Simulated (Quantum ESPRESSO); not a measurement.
# Al2O3 in Quantum ESPRESSO: relaxation of the atoms with PBE

Aim: the relaxation of the atoms of Al2O3 with PBE.

Program: Quantum ESPRESSO 7.5. These are calculated values, not measurements. Logs are shortened: lines on timing, memory, paths and dates and some standing lists are left out, and cuts for length are marked.

**1. Starting point**

The cell holds a slab with vacuum, 30 atoms: a = 4.759 Å, b = 4.759 Å, c = 23.991 Å, α = 90.00°, β = 90.00°, γ = 120.00°.

**2. Relaxation of the atoms, PBE**

Contents of pw.in:

```
&CONTROL
  calculation = 'relax'
  prefix = 'pwscf'
  outdir = './tmp'
  pseudo_dir = './pseudo'
  tprnfor = .true.
  disk_io = 'low'
  nstep = 40
  forc_conv_thr = 0.0004
  etot_conv_thr = 1d-05
/
&SYSTEM
  ibrav = 0
  nat = 30
  ntyp = 2
  ecutwfc = 45
  ecutrho = 360
  nbnd = 91
  occupations = 'smearing'
  smearing = 'fd'
  degauss = 0.00367493
/
&ELECTRONS
  conv_thr = 6d-09
  electron_maxstep = 120
  mixing_beta = 0.5
/
&IONS
  ion_dynamics = 'bfgs'
/
ATOMIC_SPECIES
Al    26.9815 al_pbe_v1.uspp.F.UPF
O     15.9990 o_pbe_v1.2.uspp.F.UPF
CELL_PARAMETERS angstrom
   4.7590000000    0.0000000000    0.0000000000
  -2.3795000000    4.1214148966    0.0000000000
   0.0000000000    0.0000000000   23.9910000000
ATOMIC_POSITIONS crystal
Al     0.0000000000    0.0000000000    0.3296962983
Al     0.0000000000    0.0000000000    0.7605528229
Al     0.6666666667    0.3333333333    0.5101945407
Al     0.6666666667    0.3333333333    0.3995563381
Al     0.3333333333    0.6666666667    0.6906927831
Al     0.3333333333    0.6666666667    0.5800545805
Al     0.0000000000    0.0000000000    0.4898054593
Al     0.0000000000    0.0000000000    0.6004436619
Al     0.6666666667    0.3333333333    0.6703037017
Al     0.6666666667    0.3333333333    0.2394471771
Al     0.3333333333    0.6666666667    0.3093072169
Al     0.3333333333    0.6666666667    0.4199454195
O      0.3062400000    0.0000000000    0.2743771970
O      0.0000000000    0.3062400000    0.2743771970
O      0.6937600000    0.6937600000    0.2743771970
O      0.9729066667    0.3333333333    0.4548754394
O      0.6666666667    0.6395733333    0.4548754394
O      0.3604266667    0.0270933333    0.4548754394
O      0.6395733333    0.6666666667    0.6353736818
O      0.3333333333    0.9729066667    0.6353736818
O      0.0270933333    0.3604266667    0.6353736818
O      0.6937600000    0.0000000000    0.5451245606
O      0.0000000000    0.6937600000    0.5451245606
O      0.3062400000    0.3062400000    0.5451245606
O      0.3604266667    0.3333333333    0.7256228030
O      0.6666666667    0.0270933333    0.7256228030
O      0.9729066667    0.6395733333    0.7256228030
O      0.0270933333    0.6666666667    0.3646263182
O      0.3333333333    0.3604266667    0.3646263182
O      0.6395733333    0.9729066667    0.3646263182
K_POINTS automatic
4 4 1 0 0 0
```

Potentials or basis: GBRV 1.5 PBE.

Command:

```bash
$ OMP_NUM_THREADS=1 mpirun -n 8 pw.x -in pw.in > pw.out
```

pw.out:

```text
This program is part of the open-source Quantum ESPRESSO suite
     for quantum simulation of materials; please cite
[... 6 lines left out ...]
     using ibrav=0 with symmetry is DISCOURAGED, use correct ibrav instead

     Subspace diagonalization in iterative solution of the eigenvalue problem:
     a serial algorithm will be used

     --------------------
     sticks:   dense  smooth     PW     G-vecs:    dense   smooth      PW
     Min         250     125     35                45758    16175    2405
     Max         253     126     36                45763    16194    2418
     Sum        2017    1003    283               366081   129463   19285

     Using Slab Decomposition

     bravais-lattice index     =            0
     lattice parameter (alat)  =       8.9932  a.u.
     unit-cell volume          =    3175.4625 (a.u.)^3
     number of atoms/cell      =           30
     number of atomic types    =            2
     number of electrons       =       144.00
     number of Kohn-Sham states=           91
     kinetic-energy cutoff     =      45.0000  Ry
     charge density cutoff     =     360.0000  Ry
     scf convergence threshold =      6.0E-09
     mixing beta               =       0.5000
     number of iterations used =            8  plain     mixing
     energy convergence thresh.=      1.0E-05
     force convergence thresh. =      4.0E-04
     Exchange-correlation= SLA  PW   PBE  PBE
                           (   1   4   3   4   0   0   0)
     nstep                     =           40

     celldm(1)=   8.993207  celldm(2)=   0.000000  celldm(3)=   0.000000
     celldm(4)=   0.000000  celldm(5)=   0.000000  celldm(6)=   0.000000

     crystal axes: (cart. coord. in units of alat)
               a(1) = (   1.000000   0.000000   0.000000 )
               a(2) = (  -0.500000   0.866025   0.000000 )
               a(3) = (   0.000000   0.000000   5.041185 )

     reciprocal axes: (cart. coord. in units 2 pi/alat)
               b(1) = (  1.000000  0.577350 -0.000000 )
               b(2) = (  0.000000  1.154701  0.000000 )
               b(3) = (  0.000000 -0.000000  0.198366 )

     PseudoPot. # 1 for Al read from file:
     al_pbe_v1.uspp.F.UPF
     Pseudo is Ultrasoft + core correction, Zval =  3.0
     Generated by new atomic code, or converted to UPF format
     Using radial grid of  893 points,  3 beta functions with:
                l(1) =   0
                l(2) =   1
                l(3) =   2
     Q(r) pseudized with  8 coefficients,  rinner =    0.900   0.900   0.900
                                                       0.900   0.900

     PseudoPot. # 2 for O  read from file:
     o_pbe_v1.2.uspp.F.UPF
     Pseudo is Ultrasoft + core correction, Zval =  6.0
     Generated by new atomic code, or converted to UPF format
     Using radial grid of  737 points,  5 beta functions with:
                l(1) =   0
                l(2) =   0
                l(3) =   1
                l(4) =   1
                l(5) =   2
     Q(r) pseudized with  8 coefficients,  rinner =    0.900   0.900   0.900
                                                       0.900   0.900

     atomic species   valence    mass     pseudopotential
     Al                3.00    26.98150     Al( 1.00)
     O                 6.00    15.99900     O ( 1.00)

      6 Sym. Ops., with inversion, found ( 3 have fractional translation)

   Cartesian axes

     site n.     atom                  positions (alat units)
         1        Al     tau(   1) = (   0.0000000   0.0000000   1.6620601  )
         2        Al     tau(   2) = (   0.0000000   0.0000000   3.8340876  )
         3        Al     tau(   3) = (   0.5000000   0.2886751   2.5719851  )
         4        Al     tau(   4) = (   0.5000000   0.2886751   2.0142375  )
         5        Al     tau(   5) = (  -0.0000000   0.5773503   3.4819102  )
         6        Al     tau(   6) = (  -0.0000000   0.5773503   2.9241625  )
[... 22 lines left out ...]
        29        O      tau(  29) = (   0.1531200   0.3121386   1.8381488  )
        30        O      tau(  30) = (   0.1531200   0.8425619   1.8381488  )

     number of k points=     4  Fermi-Dirac smearing, width (Ry)=  0.0037
                       cart. coord. in units 2pi/alat
        k(    1) = (   0.0000000   0.0000000   0.0000000), wk =   0.1250000
        k(    2) = (   0.0000000   0.2886751   0.0000000), wk =   0.7500000
        k(    3) = (   0.0000000  -0.5773503   0.0000000), wk =   0.3750000
        k(    4) = (   0.2500000   0.4330127   0.0000000), wk =   0.7500000

[... 260 lines left out ...]
Al               0.3333333333        0.6666666667        0.5821014654
Al               0.0000000000        0.0000000000        0.4893762881
Al               0.0000000000        0.0000000000        0.6008299401
Al               0.6666666667        0.3333333333        0.6807842107
Al               0.6666666667        0.3333333333        0.2646694719
Al               0.3333333333        0.6666666667        0.3081268042
Al               0.3333333333        0.6666666667        0.4178985346
O                0.3061237648       -0.0172320357        0.2705116996
O                0.0172320357        0.3233558005        0.2705116996
O                0.6766441995        0.6938762352        0.2705116996
O                0.9742378550        0.3345693483        0.4541627520
O                0.6654306517        0.6396685066        0.4541627520
O                0.3603314934        0.0257621450        0.4541627520
[... 10 lines left out ...]
O                0.3335333268        0.3550863997        0.3617901422
O                0.6449136003        0.9784469272        0.3617901422

     NEW-OLD atomic charge density approx. for the potential

     negative rho (up, down):  9.261E-04 0.000E+00

     Self-consistent Calculation

     iteration #  1     ecut=    45.00 Ry     beta= 0.50
     Davidson diagonalization with overlap
     ethr =  1.00E-06,  avg # of iterations =  2.0

     Threshold (ethr) on eigenvalues was too large:
     Diagonalizing with lowered threshold

     Davidson diagonalization with overlap
     ethr =  7.07E-10,  avg # of iterations =  3.0

     negative rho (up, down):  9.280E-04 0.000E+00
[... 40 lines left out ...]
     iteration #  6     ecut=    45.00 Ry     beta= 0.50
     Davidson diagonalization with overlap
     ethr =  1.10E-13,  avg # of iterations =  2.0

     negative rho (up, down):  9.299E-04 0.000E+00

     End of self-consistent calculation

          k = 0.0000 0.0000 0.0000 ( 16297 PWs)   bands (ev):

   -17.8256 -17.4936 -17.1095 -16.5514 -15.9290 -15.7108 -15.3434 -15.3434
   -15.2199 -15.2199 -15.1239 -15.1239 -15.1006 -15.1006 -14.9626 -14.9626
   -14.9505 -14.9505  -5.3984  -4.6680  -4.4799  -4.4316  -4.1753  -4.1753
    -4.0164  -3.8053  -3.8053  -3.6558  -3.4469  -3.2962  -3.2962  -2.9355
    -2.8761  -2.8761  -2.7324  -2.7324  -2.5962  -2.5962  -2.5569  -2.3271
    -2.2007  -1.9436  -1.7173  -1.5167  -1.3834  -0.9408  -0.9408  -0.8692
    -0.8692  -0.7243  -0.3007  -0.3007  -0.2381  -0.2381   0.1825   0.1825
     0.1939   0.1939   0.2313   0.7302   0.7302   0.8117   0.8117   0.8591
     0.9336   0.9336   1.0636   1.0636   1.2740   1.2740   1.2822   1.2822
     5.8783   5.9674   7.2776   7.8670   8.1129   8.9237   9.2046   9.9589
    10.0739  10.4698  10.5540  11.3813  11.7566  11.9766  12.2930  12.2930
    12.5622  12.6516  12.6516

          k = 0.0000 0.2887 0.0000 ( 16219 PWs)   bands (ev):

   -17.5440 -17.2236 -16.8646 -16.3627 -15.8589 -15.7353 -15.6391 -15.5471
   -15.4733 -15.4181 -15.3772 -15.2729 -15.2579 -15.1669 -14.9913 -14.9595
   -14.9297 -14.9238  -5.2103  -4.8719  -4.7252  -4.6119  -4.3774  -4.3622
    -4.1089  -3.9838  -3.7738  -3.6201  -3.3037  -3.2783  -3.1726  -3.1510
    -2.7279  -2.7115  -2.4157  -2.2139  -2.0982  -1.9042  -1.7776  -1.6815
    -1.4633  -1.3143  -1.2508  -1.2259  -1.0360  -0.9721  -0.8389  -0.8295
    -0.7939  -0.6947  -0.5566  -0.4678  -0.4105  -0.2490  -0.1542  -0.1382
    -0.0128   0.0573   0.1140   0.2651   0.3284   0.3995   0.5042   0.5692
     0.6741   0.8071   0.8478   0.8707   0.9200   1.0912   1.1534   1.2044
     6.4000   6.4351   7.9053   8.5936   8.7660   9.1088   9.6345   9.9962
    10.5190  10.8782  10.9888  11.0839  11.2506  11.4365  11.5910  11.7256
    11.9016  12.0266  12.0732

          k = 0.0000-0.5774 0.0000 ( 16158 PWs)   bands (ev):

   -16.8649 -16.7986 -16.6005 -16.4020 -16.1322 -16.1318 -15.8027 -15.7141
   -15.6691 -15.5000 -15.3823 -15.3813 -15.2285 -15.2190 -15.2005 -15.1091
   -14.9929 -14.9514  -5.1649  -5.0833  -4.7957  -4.6211  -4.3471  -4.1696
    -3.9788  -3.8333  -3.6116  -3.5658  -3.4187  -2.8372  -2.7261  -2.6643
    -2.5281  -2.4805  -2.4226  -2.2713  -2.1821  -2.0835  -1.9455  -1.7595
    -1.5819  -1.2791  -1.1752  -1.0452  -0.9562  -0.9385  -0.9334  -0.6447
    -0.6325  -0.4119  -0.3735  -0.3451  -0.2139  -0.1468  -0.1261  -0.0915
    -0.0487   0.0796   0.1351   0.1537   0.1594   0.1977   0.2606   0.3547
     0.5241   0.5452   0.6555   0.7514   0.9740   1.0075   1.0913   1.1484
     6.9602   6.9609   8.9787   9.0829   9.3268   9.3755   9.6001   9.9219
    10.3340  10.3954  10.5172  10.6328  10.7974  10.9456  10.9520  11.1290
    11.1593  11.3293  11.4134

          k = 0.2500 0.4330 0.0000 ( 16186 PWs)   bands (ev):

   -17.0383 -16.7554 -16.4875 -16.3096 -16.0791 -15.9774 -15.8294 -15.7900
   -15.6706 -15.6444 -15.4356 -15.3960 -15.3832 -15.2323 -15.0793 -15.0410
   -14.9873 -14.9627  -4.8302  -4.7485  -4.6644  -4.4351  -4.3283  -4.2393
    -4.1258  -3.9856  -3.7888  -3.5987  -3.3175  -3.2358  -2.9467  -2.9012
    -2.8005  -2.7157  -2.6290  -2.2474  -2.0667  -1.9945  -1.8493  -1.6841
    -1.5929  -1.5134  -1.1925  -1.0489  -1.0008  -0.8833  -0.7410  -0.6116
    -0.5378  -0.4877  -0.3668  -0.3283  -0.2363  -0.1719  -0.1090  -0.1024
    -0.0001   0.0515   0.1703   0.2390   0.2471   0.3927   0.4173   0.4530
     0.5423   0.6847   0.7364   0.7712   0.9931   1.0028   1.1084   1.1676
     6.9091   6.9149   8.8008   9.2203   9.2733   9.4358   9.9750  10.0288
    10.3144  10.4294  10.5027  10.7688  10.8187  10.9730  11.0340  11.1440
    11.2872  11.3239  11.4647

     the Fermi energy is     3.3150 ev

!    total energy              =    -665.50460438 Ry
     estimated scf accuracy    <          2.3E-11 Ry
     smearing contrib. (-TS)   =       0.00000000 Ry
     internal energy E=F+TS    =    -665.50460438 Ry

     The total energy is F=E-TS. E is the sum of the following terms:
     one-electron contribution =   -5972.37603113 Ry
     hartree contribution      =    3059.03608648 Ry
     xc contribution           =    -187.32697941 Ry
     ewald contribution        =    2435.16231968 Ry

     convergence has been achieved in   6 iterations

     negative rho (up, down):  9.299E-04 0.000E+00

     Forces acting on atoms (cartesian axes, Ry/au):

     atom    1 type  1   force =     0.00000000    0.00000000   -0.00035822
     atom    2 type  1   force =     0.00000000    0.00000000    0.00034177
     atom    3 type  1   force =     0.00000000    0.00000000    0.00003472
     atom    4 type  1   force =     0.00000000    0.00000000   -0.00020919
     atom    5 type  1   force =     0.00000000    0.00000000   -0.00003667
     atom    6 type  1   force =     0.00000000    0.00000000   -0.00001447
[... 22 lines left out ...]
     atom   29 type  2   force =     0.00004644    0.00007058   -0.00024489
     atom   30 type  2   force =    -0.00008435    0.00000493   -0.00024489

     Total force =     0.001306     Total SCF correction =     0.000011
     Energy error            =      2.8E-06 Ry
     Gradient error          =      3.6E-04 Ry/Bohr

     bfgs converged in  15 scf cycles and  14 bfgs steps
     (criteria: energy <  1.0E-05 Ry, force <  4.0E-04 Ry/Bohr)

     End of BFGS Geometry Optimization

     Final energy             =    -665.5046043771 Ry

Begin final coordinates

ATOMIC_POSITIONS (crystal)
Al               0.0000000000        0.0000000000        0.3192157893
Al               0.0000000000        0.0000000000        0.7353305281
Al               0.6666666667        0.3333333333        0.5106237119
Al               0.6666666667        0.3333333333        0.3991700599
Al               0.3333333333        0.6666666667        0.6918731958
Al               0.3333333333        0.6666666667        0.5821014654
Al               0.0000000000        0.0000000000        0.4893762881
Al               0.0000000000        0.0000000000        0.6008299401
Al               0.6666666667        0.3333333333        0.6807842107
Al               0.6666666667        0.3333333333        0.2646694719
Al               0.3333333333        0.6666666667        0.3081268042
Al               0.3333333333        0.6666666667        0.4178985346
O                0.3061237648       -0.0172320357        0.2705116996
O                0.0172320357        0.3233558005        0.2705116996
O                0.6766441995        0.6938762352        0.2705116996
O                0.9742378550        0.3345693483        0.4541627520
O                0.6654306517        0.6396685066        0.4541627520
O                0.3603314934        0.0257621450        0.4541627520
[... 10 lines left out ...]
O                0.3335333268        0.3550863997        0.3617901422
O                0.6449136003        0.9784469272        0.3617901422
End final coordinates

=------------------------------------------------------------------------------=
   JOB DONE.
=------------------------------------------------------------------------------=
```

Run time: 9.8 min. Hardware: 8 MPI ranks of Intel Xeon Platinum 8375C at 2.90GHz (Ice Lake), shared host; peak memory 1.9 GiB.

What came out:

* Free energy: -9054.6514 eV
* Energy gained by relaxing: 148.0 meV/atom
* Ionic steps: 15
* Largest force after relaxing: 0.009 eV/Å
* Band gap on the k mesh: 4.60 eV, direct

Forces on the atoms (eV/Å):
```
Al   0.000  0.000 -0.009
Al   0.000  0.000  0.009
Al   0.000  0.000  0.001
Al   0.000  0.000 -0.005
Al   0.000  0.000 -0.001
Al   0.000  0.000  0.000
Al   0.000  0.000 -0.001
Al   0.000  0.000  0.005
Al   0.000  0.000  0.009
Al   0.000  0.000 -0.009
Al   0.000  0.000  0.001
Al   0.000  0.000  0.000
O    0.007 -0.004 -0.004
O    0.000  0.008 -0.004
O   -0.007 -0.004 -0.004
O    0.000  0.001  0.001
O   -0.001  0.000  0.001
O    0.001  0.000  0.001
O   -0.001  0.002  0.006
O   -0.001 -0.002  0.006
O    0.002  0.000  0.006
O    0.000 -0.001 -0.001
O    0.001  0.000 -0.001
O   -0.001  0.000 -0.001
O   -0.007  0.004  0.004
O    0.000 -0.008  0.004
O    0.007  0.004  0.004
O    0.001 -0.002 -0.006
O    0.001  0.002 -0.006
O   -0.002  0.000 -0.006
```

The path:
| step | energy change (eV) | largest force (eV/Å) |
| --- | --- | --- |
| 1 | 0.0000 | 6.3767 |
| 2 | -2.1299 | 4.2326 |
| 3 | -3.3004 | 1.8690 |
| 4 | -4.0086 | 1.1106 |
| 5 | -4.3574 | 0.4516 |
| 6 | -4.4060 | 0.2790 |
| 7 | -4.4315 | 0.1235 |
| 8 | -4.4360 | 0.0897 |
| 9 | -4.4387 | 0.0653 |
| 10 | -4.4394 | 0.0431 |
| 11 | -4.4398 | 0.0287 |
| 12 | -4.4400 | 0.0245 |
| 13 | -4.4402 | 0.0137 |
| 14 | -4.4402 | 0.0118 |
| 15 | -4.4403 | 0.0092 |

Final structure:
```cif
data_structure
_symmetry_space_group_name_H-M 'P 1'
_symmetry_Int_Tables_number 1
_cell_length_a 4.7590
_cell_length_b 4.7590
_cell_length_c 23.9910
_cell_angle_alpha 90.000
_cell_angle_beta 90.000
_cell_angle_gamma 120.000
_cell_volume 470.55
loop_
_atom_site_label
_atom_site_type_symbol
_atom_site_fract_x
_atom_site_fract_y
_atom_site_fract_z
_atom_site_occupancy
Al1 Al 0.00000 0.00000 0.31922 1
Al2 Al 0.00000 0.00000 0.73533 1
Al3 Al 0.66667 0.33333 0.51062 1
Al4 Al 0.66667 0.33333 0.39917 1
Al5 Al 0.33333 0.66667 0.69187 1
Al6 Al 0.33333 0.66667 0.58210 1
Al7 Al 0.00000 0.00000 0.48938 1
Al8 Al 0.00000 0.00000 0.60083 1
Al9 Al 0.66667 0.33333 0.68078 1
Al10 Al 0.66667 0.33333 0.26467 1
Al11 Al 0.33333 0.66667 0.30813 1
Al12 Al 0.33333 0.66667 0.41790 1
O1 O 0.30612 0.98277 0.27051 1
O2 O 0.01723 0.32336 0.27051 1
O3 O 0.67664 0.69388 0.27051 1
O4 O 0.97424 0.33457 0.45416 1
O5 O 0.66543 0.63967 0.45416 1
O6 O 0.36033 0.02576 0.45416 1
O7 O 0.64511 0.66687 0.63821 1
O8 O 0.33313 0.97825 0.63821 1
O9 O 0.02175 0.35489 0.63821 1
O10 O 0.69243 0.99876 0.54584 1
O11 O 0.00124 0.69366 0.54584 1
O12 O 0.30634 0.30757 0.54584 1
O13 O 0.36054 0.35057 0.72949 1
O14 O 0.64943 0.00998 0.72949 1
O15 O 0.99002 0.63946 0.72949 1
O16 O 0.02155 0.66647 0.36179 1
O17 O 0.33353 0.35509 0.36179 1
O18 O 0.64491 0.97845 0.36179 1
```

Levels at points of the mesh, in eV from the valence-band top:
```tsv
k point	band 70	band 71	band 72	band 73	band 74	band 75
(0.00, 0.00, 0.00)	-0.01	0.00	0.00	4.60	4.69	6.00
(0.00, -0.50, 0.00)	-0.27	-0.19	-0.13	5.68	5.68	7.70
```

PBE gaps usually lie below the measured ones, often by a third to a half.
